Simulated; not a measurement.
**AgAlS2 (ordering on wurtzite): the band gap by level of theory**

All numbers come from a plane-wave code. Simulation only: non-magnetic, and no claim that this is the phase found in nature.

AgAlS2, ordered on the wurtzite lattice (P3m1) with 4 atoms a cell, relaxed with r2SCAN. The symmetry is P3m1 (No. 156, trigonal); a = 3.812 Å, c = 6.780 Å in the conventional setting, 21.33 Å³ an atom. Ag is surrounded by 4 S at 2.50–2.52 Å; Al is surrounded by 4 S at 2.12–2.40 Å; S is surrounded by 3 Al at 2.40 Å and 1 Ag at 2.50 Å; S is surrounded by 1 Al at 2.12 Å and 3 Ag at 2.52 Å.

```
CELL_PARAMETERS angstrom
3.81235 0.00000 0.00000
-1.90617 3.30159 0.00000
0.00000 0.00000 6.77987
ATOMIC_POSITIONS crystal
Ag 0.33333 0.66667 0.01345
Al 0.66667 0.33333 0.52115
S 0.33333 0.66667 0.38185
S 0.66667 0.33333 0.83355
```

Relaxed lattice by functional, symmetry kept:

| functional | k mesh | a (Å) | c (Å) | volume (Å³/atom) |
| --- | --- | --- | --- | --- |
| PBE | 12×12×4 | 3.864 | 6.775 | 21.90 |
| r2SCAN | 12×12×4 | 3.812 | 6.780 | 21.33 |
| PBEsol | 12×12×4 | 3.808 | 6.653 | 20.89 |
| LDA | 12×12×4 | 3.776 | 6.568 | 20.28 |
| HSE06 | 6×6×2 | 3.833 | 6.777 | 21.56 |

Band edges at fixed r2SCAN geometry:
```csv
level,k mesh,gap (eV),kind,edges,least direct gap (eV),rough cost
PBE,12×12×4,0.15,direct,Γ,0.15,40 core-seconds
PBE+SOC,12×12×4,0.15,direct,Γ,0.15,2.5 core-minutes
r2SCAN,12×12×4,0.60,direct,Γ,0.60,70 core-seconds
r2SCANh,6×6×4,1.14,direct,Γ,1.14,10 core-minutes
HSE06,6×6×4,1.03,direct,Γ,1.03,8 core-minutes
HSE06+SOC,6×6×2,1.03,direct,Γ,1.03,16 core-minutes
PBE0,6×6×4,1.71,direct,Γ,1.71,8 core-minutes
r2SCAN0,6×6×4,2.00,direct,Γ,2.00,11 core-minutes
```
PBE, PBE+SOC, HSE06+SOC: smearing of 0.02 eV; the others have fixed occupations.
Wave cutoffs: 420 eV, 500 eV (r2SCAN, r2SCANh, r2SCAN0).
Costs come from shared machines and give only the order; PBE's includes the band path. The runs had 2 threads of Arm Neoverse N1, with other jobs on the host.

The HSE06 gap is direct at Γ: 1.03 eV. Spin-orbit coupling changes the PBE gap by 0.00 eV, to 0.15 eV.

r2SCAN covers 51 % of the step from PBE to HSE06, while HSE06 needs about 8 times r2SCAN's cost (on a coarser mesh). Among these functionals the gap stays direct.

PBE (ground state on 6×6×4): ε∞: 9.2 along x and y, 7.8 along z. Born charges, averaged over directions: Ag +1.01, Al +2.52, S -1.85 to -1.67 e. The program warns that the response isn't settled on this k mesh.

Only the levels marked +SOC include spin-orbit coupling.

The meshes of the hybrids are coarse, so their gaps aren't converged to the digits shown.
